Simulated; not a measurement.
**MgCd3S4: computed properties**

All numbers below come from DFT PBE, scalar-relativistic, plane waves, PAW.

Settings: cutoff 420 eV, Γ-centred mesh 6×6×6 on the computed 8-atom cell, Gaussian smearing of 0.02 eV; no spin polarisation.

The structure is relaxed at this level of theory with its symmetry kept, and needn't be the ground state of this composition.

```cif
data_structure
_symmetry_space_group_name_H-M 'P-43m'
_symmetry_Int_Tables_number 215
_cell_length_a 5.8674
_cell_length_b 5.8674
_cell_length_c 5.8674
_cell_angle_alpha 90.000
_cell_angle_beta 90.000
_cell_angle_gamma 90.000
_cell_volume 201.99
loop_
_atom_site_label
_atom_site_type_symbol
_atom_site_symmetry_multiplicity
_atom_site_Wyckoff_symbol
_atom_site_fract_x
_atom_site_fract_y
_atom_site_fract_z
_atom_site_occupancy
Mg1 Mg 1 b 0.50000 0.50000 0.50000 1
Cd1 Cd 3 d 0.00000 0.00000 0.50000 1
S1 S 4 e 0.74347 0.74347 0.74347 1
```

| Item | Value |
| --- | --- |
| Space group | P-43m (No. 215) |
| Volume per atom | 25.25 Å³ |
| Formation energy from the elements' standard states (uncorrected) | -0.850 eV/atom |
| Kohn–Sham band gap | 1.57 eV |
| Orbital (Löwdin) character of the top 1 eV of the valence band | S 3p 91 % |
| Orbital (Löwdin) character of the lowest 1 eV of the conduction band | Cd 5s 47 %, S 3s 20 %, S 3p 19 %, Mg 3s 11 % |
| Electronic dielectric constant xx, yy, zz (independent particles) | 5.9, 5.9, 5.9 |
| Bader charge by site (e) | Mg (1 in the cell) 1.63, Cd (3 in the cell) 0.85, S (4 in the cell) -1.05 |

The cell was found from a structure generator's guess, not taken from experiment. Kohn–Sham gaps at this level usually fall short of measured ones. Löwdin shares on free-atom orbitals overweight diffuse shells in the empty bands.

Cost: 3 of the runs behind this (inputs of 8 atoms) took 25 s to 2.7 min of wall time each, on one thread of AMD EPYC 9R45 (Zen 5). Among them: PBE cell relaxation, 25 s; PBE single point, 94 s. Launch command: `dft run input.yaml --threads 1 --pin off --max-ram 2560MiB --backend cpu --events-out ev --progress --plain --runs-dir out`. The times give a sense of scale, and aren't a controlled comparison. The hosts were shared, and the program was a development build.
